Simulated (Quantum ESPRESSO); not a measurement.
# NaF (Villiaumite): modes at Γ and the response to a field

Aim: the zone-centre modes of NaF (Villiaumite).

Calculated with Quantum ESPRESSO 7.5; DFT LDA, scalar-relativistic, plane waves, GBRV ultrasoft pseudopotentials.

## (1) Set-up

The structure is cubic, space group Fm-3m (No. 225). The conventional cell has a = 4.640 Å, b = 4.640 Å, c = 4.640 Å, α = 90.00°, β = 90.00°, γ = 90.00°. Nearest to Na lie 6 F at 2.32 Å. F has 6 Na at 2.32 Å nearest. Farther neighbours and most contacts between anions are not listed.

## (2) A first look

Before anything dear is run, a loose run with smearing shows whether this is a metal and how far the cell is from rest.

File probe.in:

```
&CONTROL
  calculation = 'scf'
  prefix      = 'x'
  outdir      = './tmp'
  pseudo_dir  = './pseudo'
  tprnfor     = .true.
  tstress     = .true.
  verbosity   = 'high'
/
&SYSTEM
  ibrav       = 2
  celldm(1)   = 8.76832922
  nat         = 2
  ntyp        = 2
  ecutwfc     = 55.0
  ecutrho     = 440.0
  occupations = 'smearing'
  smearing    = 'gaussian'
  degauss     = 0.01
/
&ELECTRONS
  conv_thr         = 1.0d-07
  mixing_beta      = 0.7
  electron_maxstep = 100
/
ATOMIC_SPECIES
 Na     22.9898  Na.upf
 F      18.9984  F.upf
ATOMIC_POSITIONS crystal
 Na     0.000000000   0.000000000   0.000000000
 F      0.500000000   0.500000000   0.500000000
K_POINTS automatic
 6 6 6 0 0 0
```

The run is started by

```
$ OMP_NUM_THREADS=1 mpirun -n 4 pw.x -nk 4 -in probe.in > probe.out
```

Log:

```text
[banners, grids, parts of the stress and lines that vanish by symmetry left out]
Program PWSCF v.7.5
     bravais-lattice index     =            2
     lattice parameter (alat)  =       8.7683  a.u.
[...]
kinetic-energy cutoff     =      55.0000  Ry
     charge density cutoff     =     440.0000  Ry
     scf convergence threshold =      1.0E-07
[...]
Exchange-correlation=  SLA  PZ   NOGX NOGC
                           (   1   1   0   0   0   0   0)
[...]
48 Sym. Ops., with inversion, found
[...]
(     0          1          0      )
                  (     0          0          1      )
[...]
(  0.0000000  1.0000000  0.0000000 )
                  (  0.0000000  0.0000000  1.0000000 )
[...]
(     1          0         -1      )
                  (     0          0         -1      )
[...]
(  0.0000000 -1.0000000  0.0000000 )
[...]
(     0          1         -1      )
                  (     0          1          0      )
[...]
( -1.0000000  0.0000000  0.0000000 )
                  (  0.0000000  1.0000000  0.0000000 )
[...]
number of k points=    16  Gaussian smearing, width (Ry)=  0.0100
[...]
End of self-consistent calculation
[...]
the Fermi energy is     4.4718 ev
!    total energy              =    -143.92994390 Ry
[...]
convergence has been achieved in   7 iterations
[...]
atom    1 type  1   force =     0.00000000    0.00000000    0.00000000
     atom    2 type  2   force =     0.00000000   -0.00000000    0.00000000
[...]
Total force =     0.000000     Total SCF correction =     0.000000
[...]
total   stress  (Ry/bohr**3)                   (kbar)     P=      -38.79
[...]
XML data file, charge density, pseudopotentials, collected wavefunctions

   JOB DONE.
```

Wall time 1.9 s (4 MPI ranks of Arm Neoverse V1, shared host); 7.3 s of CPU time.

Read from the output:

* volume per atom: 12.49 Å³
* pressure: -3.879 GPa
* gap on the k-mesh: 5.921 eV

A gap of 5.9 eV opens on this mesh, so the crystal is taken as an insulator; the start stands at -3.9 GPa.

## (3) Relaxing the cell and atoms

The relaxation runs at a cutoff a fifth above that of the response, since stress converges more slowly with the basis than frequencies do. Forces and stress are brought to rest with tight thresholds.

File relax.in:

```
&CONTROL
  calculation   = 'vc-relax'
  prefix        = 'x'
  outdir        = './tmp'
  pseudo_dir    = './pseudo'
  tprnfor       = .true.
  tstress       = .true.
  forc_conv_thr = 2.0d-05
  etot_conv_thr = 1.0d-07
  nstep         = 40
/
&SYSTEM
  ibrav       = 2
  celldm(1)   = 8.76832922
  nat         = 2
  ntyp        = 2
  ecutwfc     = 66
  ecutrho     = 528.0
  occupations = 'fixed'
  nbnd        = 10
/
&ELECTRONS
  conv_thr         = 1.0d-11
  mixing_beta      = 0.7
  electron_maxstep = 100
/
&IONS
/
&CELL
  press_conv_thr = 0.2
/
ATOMIC_SPECIES
 Na     22.9898  Na.upf
 F      18.9984  F.upf
ATOMIC_POSITIONS crystal
 Na     0.000000000   0.000000000   0.000000000
 F      0.500000000   0.500000000   0.500000000
K_POINTS automatic
 8 8 8 0 0 0
```

The run is started by

```
$ OMP_NUM_THREADS=1 mpirun -n 4 pw.x -nk 4 -in relax.in > relax.out
```

Log:

```text
[banners, grids, parts of the stress and lines that vanish by symmetry left out]
[banner, memory and clock lines left out]
Program PWSCF v.7.5

[...]
kinetic-energy cutoff     =      66.0000  Ry
     charge density cutoff     =     528.0000  Ry
     scf convergence threshold =      1.0E-11
[...]
energy convergence thresh.=      1.0E-07
     force convergence thresh. =      2.0E-05
     press convergence thresh. =      2.0E-01
     Exchange-correlation=  SLA  PZ   NOGX NOGC
                           (   1   1   0   0   0   0   0)
[...]
48 Sym. Ops., with inversion, found
[...]
number of k points=    29
[...]
End of self-consistent calculation
[...]
highest occupied, lowest unoccupied level (ev):     0.3260    6.2471
!    total energy              =    -143.93001622 Ry
[...]
convergence has been achieved in  10 iterations
[...]
atom    1 type  1   force =     0.00000000    0.00000000    0.00000000
     atom    2 type  2   force =    -0.00000000   -0.00000000    0.00000000
     Total force =     0.000000     Total SCF correction =     0.000000
[...]
total   stress  (Ry/bohr**3)                   (kbar)     P=      -39.13
[...]
number of bfgs steps    =   0
[...]
CELL_PARAMETERS (alat=  8.76832922)
[...]
ATOMIC_POSITIONS (crystal)
Na              -0.0000000000        0.0000000000       -0.0000000000
F                0.5000000000        0.5000000000        0.5000000000
[...]
New effective cutoffs (rho, wfc):  534.95   66.87
[...]
End of self-consistent calculation
[...]
highest occupied, lowest unoccupied level (ev):     0.4716    6.4977
!    total energy              =    -143.93080312 Ry
[...]
convergence has been achieved in   7 iterations
[...]
atom    1 type  1   force =     0.00000000   -0.00000000    0.00000000
     atom    2 type  2   force =    -0.00000000   -0.00000000    0.00000000
     Total force =     0.000000     Total SCF correction =     0.000000
[...]
total   stress  (Ry/bohr**3)                   (kbar)     P=      -30.34
[...]
number of bfgs steps    =   1
[...]
CELL_PARAMETERS (alat=  8.76832922)
[...]
ATOMIC_POSITIONS (crystal)
Na               0.0000000000        0.0000000000       -0.0000000000
F                0.5000000000        0.5000000000        0.5000000000
[...]
New effective cutoffs (rho, wfc):  545.86   68.23
[...]
End of self-consistent calculation
[...]
highest occupied, lowest unoccupied level (ev):     0.6997    6.8903
!    total energy              =    -143.93156765 Ry
[...]
convergence has been achieved in   8 iterations
[...]
atom    1 type  1   force =     0.00000000    0.00000000    0.00000000
     atom    2 type  2   force =     0.00000000    0.00000000    0.00000000
     Total force =     0.000000     Total SCF correction =     0.000000
[...]
total   stress  (Ry/bohr**3)                   (kbar)     P=      -15.20
[...]
number of bfgs steps    =   2
[...]
CELL_PARAMETERS (alat=  8.76832922)
[...]
ATOMIC_POSITIONS (crystal)
[...]
New effective cutoffs (rho, wfc):  556.70   69.59
[...]
End of self-consistent calculation
[...]
highest occupied, lowest unoccupied level (ev):     0.9313    7.2887
!    total energy              =    -143.93177969 Ry
[...]
convergence has been achieved in   8 iterations
[...]
atom    1 type  1   force =     0.00000000    0.00000000    0.00000000
     atom    2 type  2   force =    -0.00000000   -0.00000000   -0.00000000
     Total force =     0.000000     Total SCF correction =     0.000000
[...]
total   stress  (Ry/bohr**3)                   (kbar)     P=        1.90
[...]
number of bfgs steps    =   3
[...]
CELL_PARAMETERS (alat=  8.76832922)
[...]
ATOMIC_POSITIONS (crystal)
[...]
New effective cutoffs (rho, wfc):  555.50   69.44
[...]
End of self-consistent calculation
[...]
highest occupied, lowest unoccupied level (ev):     0.9055    7.2442
!    total energy              =    -143.93178278 Ry
[...]
convergence has been achieved in   7 iterations
[...]
atom    1 type  1   force =     0.00000000    0.00000000   -0.00000000
     atom    2 type  2   force =    -0.00000000   -0.00000000    0.00000000
     Total force =     0.000000     Total SCF correction =     0.000000
[...]
total   stress  (Ry/bohr**3)                   (kbar)     P=       -0.10
[...]
number of bfgs steps    =   4
[...]
CELL_PARAMETERS (alat=  8.76832922)
[...]
ATOMIC_POSITIONS (crystal)
[...]
New effective cutoffs (rho, wfc):  555.56   69.44
[...]
End of self-consistent calculation
[...]
highest occupied, lowest unoccupied level (ev):     0.9067    7.2463
!    total energy              =    -143.93178278 Ry
[...]
convergence has been achieved in   5 iterations
[...]
atom    1 type  1   force =     0.00000000    0.00000000   -0.00000000
     atom    2 type  2   force =     0.00000000    0.00000000    0.00000000
     Total force =     0.000000     Total SCF correction =     0.000000
[...]
total   stress  (Ry/bohr**3)                   (kbar)     P=        0.00
[...]
bfgs converged in   6 scf cycles and   5 bfgs steps
[...]
End of BFGS Geometry Optimization
     Final enthalpy           =    -143.9317827844 Ry
     File ./tmp/x.bfgs deleted, as requested
[...]
CELL_PARAMETERS (alat=  8.76832922)
[...]
ATOMIC_POSITIONS (crystal)
Na              -0.0000000000        0.0000000000       -0.0000000000
F                0.5000000000        0.5000000000        0.5000000000
[...]
Final scf calculation at the relaxed structure.
[...]
kinetic-energy cutoff     =      66.0000  Ry
     charge density cutoff     =     528.0000  Ry
     scf convergence threshold =      1.0E-13
[...]
press convergence thresh. =      2.0E-01
     Exchange-correlation=  SLA  PZ   NOGX NOGC
                           (   1   1   0   0   0   0   0)
[...]
48 Sym. Ops., with inversion, found
[...]
number of k points=    29
[...]
End of self-consistent calculation
[...]
highest occupied, lowest unoccupied level (ev):     0.9067    7.2463
!    total energy              =    -143.93174157 Ry
[...]
convergence has been achieved in  11 iterations
[...]
atom    1 type  1   force =     0.00000000    0.00000000    0.00000000
     atom    2 type  2   force =     0.00000000    0.00000000    0.00000000
     Total force =     0.000000     Total SCF correction =     0.000000
[...]
total   stress  (Ry/bohr**3)                   (kbar)     P=        0.11
[...]
XML data file, charge density, pseudopotentials, collected wavefunctions
```

Run time: 17 s. Hardware: 4 MPI ranks.

The steps of the relaxation:

| step | energy less that of the first step (eV) | largest force (eV/Å) | pressure (GPa) | volume (Å³) |
| --- | --- | --- | --- | --- |
| 1 | 0.0000 | 0.0000 | -3.91 | 24.97 |
| 2 | -0.0107 | 0.0000 | -3.03 | 24.48 |
| 3 | -0.0211 | 0.0000 | -1.52 | 23.75 |
| 4 | -0.0240 | 0.0000 | 0.19 | 23.06 |
| 5 | -0.0240 | 0.0000 | -0.01 | 23.13 |
| 6 | -0.0240 | 0.0000 | 0.00 | 23.13 |
| 7 | -0.0235 | 0.0000 | 0.01 | 23.13 |

| conventional cell, symmetrised | before | after | change |
| --- | --- | --- | --- |
| a (Å) | 4.640 | 4.523 | -2.5 % |
| b (Å) | 4.640 | 4.523 | -2.5 % |
| c (Å) | 4.640 | 4.523 | -2.5 % |
| volume (Å³/atom) | 12.49 | 11.57 | -7.4 % |

Final coordinates:

```
Na F
1.0
    -2.26143    0.00000    2.26143
     0.00000    2.26143    2.26143
    -2.26143    2.26143    0.00000
Na F
1 1
Direct
  0.00000 0.00000 0.00000
  0.50000 0.50000 0.50000
```

The last row of the table of steps is pw.x's closing run on a basis chosen anew for the final cell, so its energy can jump.

Numbers from this step:

| Property | Result |
| --- | --- |
| volume per atom | 11.57 Å³ |
| pressure | 0.01100 GPa |
| gap on the k-mesh | 6.340 eV |

The volume changes by -7.4 % from the cell with which this run began.

## (4) Ground state

Perturbation theory inherits every error of the wavefunctions, so the threshold is set near the limit of the arithmetic. With a gap, occupations are fixed, which also allows the response to an electric field.

File scf.in:

```
&CONTROL
  calculation = 'scf'
  prefix      = 'x'
  outdir      = './tmp'
  pseudo_dir  = './pseudo'
  tprnfor     = .true.
  tstress     = .true.
/
&SYSTEM
  ibrav       = 2
  celldm(1)   = 8.54696091
  nat         = 2
  ntyp        = 2
  ecutwfc     = 55.0
  ecutrho     = 440.0
  occupations = 'fixed'
  nbnd        = 10
/
&ELECTRONS
  conv_thr         = 1.0d-12
  mixing_beta      = 0.7
  electron_maxstep = 100
/
ATOMIC_SPECIES
 Na     22.9898  Na.upf
 F      18.9984  F.upf
ATOMIC_POSITIONS crystal
 Na     0.000000000   0.000000000   0.000000000
 F      0.500000000   0.500000000   0.500000000
K_POINTS automatic
 8 8 8 0 0 0
```

The run is started by

```
$ OMP_NUM_THREADS=1 mpirun -n 4 pw.x -nk 4 -in scf.in > scf.out
```

Log:

```text
[banners, grids, parts of the stress and lines that vanish by symmetry left out]
[banner, memory and clock lines left out]
Program PWSCF v.7.5

[...]
kinetic-energy cutoff     =      55.0000  Ry
     charge density cutoff     =     440.0000  Ry
     scf convergence threshold =      1.0E-12
[...]
Exchange-correlation=  SLA  PZ   NOGX NOGC
                           (   1   1   0   0   0   0   0)
[...]
48 Sym. Ops., with inversion, found
[...]
number of k points=    29
[...]
End of self-consistent calculation
[...]
highest occupied, lowest unoccupied level (ev):     0.9067    7.2463
!    total energy              =    -143.93166679 Ry
[...]
convergence has been achieved in  12 iterations
[...]
atom    1 type  1   force =    -0.00000000    0.00000000    0.00000000
     atom    2 type  2   force =     0.00000000    0.00000000    0.00000000
     Total force =     0.000000     Total SCF correction =     0.000000
[...]
total   stress  (Ry/bohr**3)                   (kbar)     P=        0.43
[...]
XML data file, charge density, pseudopotentials, collected wavefunctions
```

Run time: 3 s. Hardware: 4 MPI ranks; 12 s of CPU time.

This step gave:

* pressure: 0.04300 GPa

The cell stands at 0.043 GPa, close enough for phonons.

(Part 1 of 4 ends here.)

[Host names and launcher messages were left out of these logs when they were recorded.]

[Logs are printed without paths, hosts, clocks, repeated set-up lines and the standing remarks that a program may print on its own settings, such as how far it seeks lower states.]

[Hosts, paths, dates, database ids (printed as entryN), source tags and the programs' standing remarks are cut or masked in the printed files.]
